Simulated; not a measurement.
Input

```yaml
crystal:
  lattice:
    - [0.0, 1.783039131, 1.783039131]
    - [1.783039131, 0.0, 1.783039131]
    - [1.783039131, 1.783039131, 0.0]
  atoms:
    - { symbol: Fe, position: [0.0, 0.0, 0.0] }
hamiltonian:
  xc: rpbe
  pseudopotentials:
    kind: paw
    paw:
      Fe: "pseudopotentials/Fe.paw"
basis:
  ecutwfc: 420
  fft_grid_basis: typed
kpoints:
  mp_grid: { grid: [17, 17, 17], shift: [0, 0, 0] }
magnetization:
  spin_polarized: false
scf:
  occupations: { method: fermi_dirac, width: 0.1 }
  lower_state_search: "off"
output:
  stress: true
  write_density: true
  write_potential: true
  elf: true
  volumetric_format: npy
```

Terminal output

```
Engine: dft, aarch64-unknown-linux-gnu
Pseudopotentials: kind: paw
Pseudopotential: Fe, paw, valence charge 16, recommended cutoff 420 eV (normal) 
Functional definition: RPBE
  parameter kappa = 0.804
  parameter beta = 0.06672455060314922
  exchange = rpbe_x(kappa = kappa, mu = beta*pi^2/3)
  correlation = pbe_c(beta = beta)
Crystal: 1 atoms, lattice volume = 11.337 Å³
Basis set: ecut = 420 eV, 229 PW (Γ)
Bands: 12, of which v1, the nominal top of the filled ones, is band 8 counted from 1 (7 counted from 0)
Symmetry: 48 space group operations
Space group: Fm-3m (ITA 225), of the structure as read, at distance tolerance 2.2e-5 Å
k-points: 165 of 4913
Non-local potential: Fe, projectors of the file, l = 0: 3, l = 1: 2, l = 2: 3, l = 3: 1
PAW form: soft (Blöchl's): semilocal exchange-correlation on the pseudo side does not see the compensation charge
PAW frozen core: Fe, regenerated for the run's functional, and the local potential with it (the file was generated under x = pbe(κ = 0.804, μ = 0.2195149727645171), c = pbe(β = 0.06672455060314922))
PAW one-centre angular grid: Fe, 590 points (default); XC on 64 Gauss nodes
Initial density: superposition of atomic densities (neutral atoms: chi_scale 0, normalization atom), corrected by the library's trained network
Initial wavefunctions: pseudopotential atomic-orbital guess
Functional: x = rpbe, c = pbe(β = 0.06672455060314922)
SCF iter   1: F=—  HF=-4485.015907 eV  |F-HF|=—  |Δ(HF+E_count)|=         —  Δρ=5.66e-3  dr2=1.65e-3  ethr=1.77e-3  ⟨swp⟩=4.7  Hψ=10005  notcnv=0
SCF iter   2: F=—  HF=-4485.015719 eV  |F-HF|=—  |Δ(HF+E_count)|=   1.88e-4  Δρ=1.53e-3  dr2=5.81e-5  ethr=1.03e-5  ⟨swp⟩=1.3  Hψ=3513  notcnv=0
SCF iter   3: F=—  HF=-4485.015732 eV  |F-HF|=—  |Δ(HF+E_count)|=   1.30e-5  Δρ=5.04e-4  dr2=5.39e-6  ethr=3.63e-7  ⟨swp⟩=1.8  Hψ=2844  notcnv=0
iter 4 did not close the SCF: its close was put off for the readings that it lacked (scf_convergence_deferred on its scf_iter line)
SCF iter   4: F=-4485.015735 eV  HF=-4485.015735 eV  |F-HF|=6.12e-9  |Δ(HF+E_count)|=   3.11e-6  Δρ=1.10e-5  dr2=3.30e-9  ethr=3.37e-8  ⟨swp⟩=2.7  Hψ=3160  notcnv=0
iter 5 did not close the SCF: its close was put off for the readings that it lacked (scf_convergence_deferred on its scf_iter line)
SCF iter   5: F=-4485.015735 eV  HF=-4485.015735 eV  |F-HF|=2.27e-11  |Δ(HF+E_count)|=   6.17e-9  Δρ=1.72e-6  dr2=1.19e-10  ethr=2.06e-11  ⟨swp⟩=2.0  Hψ=3025  notcnv=0
SCF iter   6: F=-4485.015735 eV  HF=-4485.015735 eV  |F-HF|=0.00e0  |Δ(HF+E_count)|=  1.64e-11  Δρ=2.86e-8  dr2=1.93e-14  ethr=1.00e-12  ⟨swp⟩=4.0  Hψ=8869  notcnv=0
SCF 1 converged in 6 iterations: F = -4485.015735 eV  dr2 = 1.93e-14
SCF converged after 6 iterations
Free energy (F): -4485.015735 eV
Harris-Foulkes:  -4485.015735 eV  (|F-HF|=0.00e0)
Internal energy: -4484.948033 eV  (E = F + TS)
E sigma→0 (E₀):  -4484.981884 eV
Entropy (-TS):   -0.067702 eV (-67.702 meV/atom)
Fermi energy:    18.615312 eV
--- Per-component energies (eV) ---
  E_band       = -212.410264
  E_kinetic    = 351.191795
  E_local      = -2056.465284  (includes V_loc(G=0)·N_el)
  E_nonlocal   = 214.004645
  E_hartree    = 863.058803
  E_xc         = -118.270348
  E_vxc        = -152.125955  (∫ρ·V_xc dr)
  E_paw        = -1368.699458  (= ΣΔE_a)
  E_vpaw       = -295.133773  (= ΣTr[D̂ρ^β])
  E_aug_tail   = 0.000701  (compensation charges beyond the density's cutoff)
  E_ewald      = -2369.720769
  E_core_change = -0.048119  (= ΣΔE_core)
  E_smearing   = -0.067702  (= −TS)
  E_closure    = -0.000000  (closes the sum)
  Σ components = -4485.015735   (vs F -4485.015735, Δ=0.00e0)
--- Stress (GPa, compression-positive) ---
      -16.904498      -0.000000       0.000000
       -0.000000     -16.904498      -0.000000
        0.000000      -0.000000     -16.904498
  P = ⅓ Tr σ = -16.9045 GPa (-169.045 kbar)
--- Band table (eV; the first three rows and the last of 165) ---
  k-point 0: bands = ["-68.5687", "-34.2968", "-34.2968", "-34.2968", "10.2142", "17.2029", "17.2029", "17.2029", "18.5498", "18.5498", "40.3703", "45.3332"]
  k-point 1: bands = ["-68.5661", "-34.3114", "-34.2988", "-34.2988", "10.3511", "17.1544", "17.2405", "17.2405", "18.5319", "18.5319", "40.2145", "43.7950"]
  k-point 2: bands = ["-68.5589", "-34.3530", "-34.3044", "-34.3044", "10.7531", "17.0243", "17.3359", "17.3359", "18.4961", "18.4961", "39.2002", "42.0642"]
  k-point 164: bands = ["-68.4694", "-34.5865", "-34.5603", "-34.4513", "15.3135", "16.1693", "16.4605", "18.4338", "19.6885", "26.3802", "27.7497", "29.7466"]
```

Cost: the RPBE equation of state behind this took 1.2 s of wall time on 2 threads of Arm Neoverse V1. The host was shared, so the time is rough. The program was a development build.
